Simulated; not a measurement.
## YbNi2 in the MgCu2-type structure

The computed numbers are results of PBE+U (U_eff = 6 eV on Yb 4f), scalar-relativistic (collinear spin) in a plane-wave PAW code at 420 eV, Γ-centred 6×6×6 mesh, 0.05 eV Gaussian smearing; PAW files: the program's generated set soft_2.

```
Yb Ni
1.0
     0.00000    3.59652    3.59652
     3.59652    0.00000    3.59652
     3.59652    3.59652    0.00000
Yb Ni
2 4
Direct
  0.75000 0.75000 0.75000
  0.50000 0.50000 0.50000
  0.12500 0.12500 0.12500
  0.62500 0.12500 0.12500
  0.12500 0.62500 0.12500
  0.12500 0.12500 0.62500
```

The start was a prototype's sites filled with these elements; the Crystallography Open Database holds the compound in this structure.

Magnetic state: weakly polarised, site spin moments Ni 0.08 μB.

The cell has space group Fd-3m (read at 0.01 Å). In it the stress is 0.00, 0.00, 0.00, 0.00, 0.00, 0.00 GPa and the largest force component 0.000 eV/Å. Each change below starts from this cell, without further relaxation. Stress is in GPa, positive in compression, in the order xx, yy, zz, yz, xz, xy; energies are counted from the cell above and are free energies with the smearing's entropy, which match forces and stress in a metal.

One atom was moved along a Cartesian axis, and these forces appeared. Which atom, and about how far?
| atom | Fx (eV/Å) | Fy | Fz |
| --- | --- | --- | --- |
| Yb1 | 0.019 | 0.009 | 0.009 |
| Yb2 | 0.020 | 0.010 | 0.010 |
| Ni3 | 0.012 | -0.004 | -0.004 |
| Ni4 | -0.114 | 0.004 | 0.004 |
| Ni5 | 0.031 | -0.023 | 0.004 |
| Ni6 | 0.031 | 0.004 | -0.023 |

Atom 4 (Ni) is moved by 0.02 Å along x; the energy changes by 1.1 meV per cell.

What stress follows from an engineering strain of -1 % in yz, atoms carried along?

0.00, 0.00, 0.00, 0.55, 0.00, 0.00 GPa; the energy changes by 1.6 meV per cell.
```tsv
atom	Fx (eV/Å)	Fy	Fz
Yb1	0.031	0.000	0.000
Yb2	-0.031	0.000	0.000
Ni3	0.000	0.000	0.000
Ni4	0.000	0.000	0.000
Ni5	0.000	0.000	0.000
Ni6	0.000	0.000	0.000
```
The change of the stress over the strain gives a clamped-atom stiffness of about 55 GPa for this component.
In a harmonic crystal the energy would rise by V(½Cε² − σ₀ε), with σ₀ the stress of the unstrained cell, = 1.6 meV, which matches.

All atoms and the cell are disturbed at random:
```
CELL_PARAMETERS angstrom
-0.02403 3.55234 3.61281
3.59570 0.02067 3.56811
3.65075 3.56269 -0.03438
ATOMIC_POSITIONS crystal
Yb 0.76053 0.78521 0.70376
Yb 0.45982 0.49702 0.49336
Ni 0.07427 0.14341 0.19041
Ni 0.66821 0.11691 0.08220
Ni 0.15420 0.56770 0.17700
Ni 0.13296 0.13974 0.60328
```
Give the energy change, the stress and the forces.

1396.4 meV per cell; stress 4.01, 8.62, 7.67, -1.47, 1.79, 0.31 GPa.
```tsv
atom	Fx (eV/Å)	Fy	Fz
Yb1	0.460	0.555	-1.938
Yb2	0.792	1.257	1.561
Ni3	-2.144	-0.872	0.872
Ni4	0.435	-0.009	-0.409
Ni5	-0.137	-2.802	1.639
Ni6	0.593	1.870	-1.725
```

No spin–orbit coupling, a notable omission for heavy elements. The run wasn't fully tested for a lower electronic state. Site moments are of spin, integrated over atomic spheres. A U this large suits oxides and halides; in a less ionic compound it may overlocalise the f shell and swell the cell. The relaxed cell is 4 % larger in volume than the cell of this structure in the Crystallography Open Database (14.91 Å³/atom, 1973).

Timing: 4 timed runs behind this (inputs of 6 atoms) took 30 s to 2.9 min of wall time each, on 4 threads of Arm Neoverse V2. Launch command: `dft run input.yaml --threads 4 --pin off --max-ram 7168MiB --backend cpu --events-out ev --progress --plain --runs-dir out`. The hosts were shared with other jobs. The program was a development build.
